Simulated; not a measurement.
These are results of DFT PBE, scalar-relativistic, plane waves, PAW, not measurements. All cells share a 420 eV cutoff and Γ-centred k meshes spaced at most about 0.3 Å⁻¹ (about 0.25 or finer for metals, 2π included). Spin is collinear in cells that carry moments; the others ran without spin or lost their moments.

All energies are static (0 K, no zero-point motion).

Two forms of Mn3B2P were relaxed alike.

1. (no moments)

```xyz
6
Lattice="2.8519 0.0000 0.0000 -1.4260 2.4698 0.0000 0.0000 0.0000 8.2288" Properties=species:S:1:pos:R:3 pbc="T T T"
Mn    0.0000    1.6466    1.7827
Mn    1.4260    0.8233    6.4461
Mn    0.0000    0.0000    4.1144
B     0.0000    1.6466    5.3352
B     1.4260    0.8233    2.8936
P     0.0000    0.0000    0.0000
```

2. (opposed moments near 1.7 μB on the magnetic atoms, averaged by element; signs in the order of the file + + + − − − 0 0 0 0 0 0)

```xyz
12
Lattice="2.9244 0.0000 0.0000 -1.4622 2.5326 0.0000 0.0000 0.0000 16.3976" Properties=species:S:1:pos:R:3 pbc="T T T"
Mn    0.0000    1.6884   14.0646
Mn    1.4622    0.8442    2.3330
Mn    0.0000    0.0000    0.0000
Mn    0.0000    1.6884    5.8658
Mn    1.4622    0.8442   10.5318
Mn    0.0000    0.0000    8.1988
B     0.0000    1.6884    1.2138
B     1.4622    0.8442   15.1837
B     0.0000    1.6884    9.4126
B     1.4622    0.8442    6.9849
P     0.0000    0.0000   12.2982
P     0.0000    0.0000    4.0994
```

Task: Which magnetic state is lower, and by how much?

Result: Cell 2 is lower, by 88 meV/atom. The two are one arrangement of atoms in two magnetic states, so this is the energy between those states, with the strain that each brings. Cell 1 has space group P-3m1 (No. 164), 9.7 Å³/atom and no gap on its mesh; cell 2 has space group P-3m1 (No. 164), 10.1 Å³/atom and no gap. The lower one is the more open, so pressure narrows the difference. In cell 1, Mn on a site of symmetry 3m has 3 B at 1.99 Å and 3 P at 2.43 Å; around B lie 6 Mn at 1.99–2.05 Å; P is surrounded by 6 Mn at 2.43 Å; 1 more site not described. In cell 2, Mn on a site of symmetry 3m has 3 B at 2.03 Å and 3 P at 2.44 Å; B is surrounded by 6 Mn at 2.03–2.08 Å; P has 6 Mn at 2.44 Å; 1 more site not described. Both come from invented guesses.

The magnetic state reached may not be the lowest.
